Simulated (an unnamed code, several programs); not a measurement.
ZnCdTe2 as one 4-atom ordering (P-4m2) on the zincblende lattice, relaxed with r2SCAN in the unnamed code (plane waves, PAW): space group P-4m2 (No. 115), tetragonal; conventional cell a = 4.464 Å, c = 6.382 Å, 31.79 Å³ an atom. Zn is surrounded by 4 Te at 2.67 Å; Te is surrounded by 2 Zn at 2.67 Å and 2 Cd at 2.82 Å; Cd is surrounded by 4 Te at 2.82 Å. The cell was then scaled with its shape and fractional coordinates held, which makes it stiffer than a relaxed compression. The calculation is spin-unpolarised, and the structure need not be a phase that has been made.

```
V (Å³/atom)  E (meV/atom)
     29.887         17.76
     30.840          4.16
     31.794          0.00
     33.702         14.43
```

Q: Pass a cubic E = c₀ + c₁u + c₂u² + c₃u³, with u = V − 31.556 Å³, through these points.

A: c₀ = 0.23, c₁ = -2.046, c₂ = 4.617, c₃ = -0.2701 (meV and Å³).

Q: Where is the minimum, and what bulk modulus follows?

A: dE/du = 0 at u = +0.226, so V₀ = 31.78 Å³. B = V₀ d²E/dV² = 31.78 × (2c₂ + 6c₃u) = 31.78 × 8.867 = 282 meV/Å³, and 1 meV/Å³ is 0.16022 GPa: 45 GPa. A third-order Birch-Murnaghan fit to all five points gives 31.79 Å³ and 45 GPa.

Q: Predict the energy and the pressure at the withheld volume, 32.748 Å³.

A: With u = +1.192: E ≈ 3.89 meV and P = −dE/dV ≈ -1.25 GPa. The run gives 3.84 meV and, from its stress, -1.24 GPa.

Cost: 5 of the runs behind this (r2SCAN single point; inputs of 4 atoms) needed 9.5 to 11 s of wall time each (median 11 s), on 2 threads of AMD EPYC 7R43 (Zen 3). Launch command: `dft run input.yaml --threads 2 --pin off --max-ram 2764MiB --backend cpu --events-out ev --progress --plain --runs-dir out`. The hosts were shared, so the times are rough. The unnamed code was a development build.
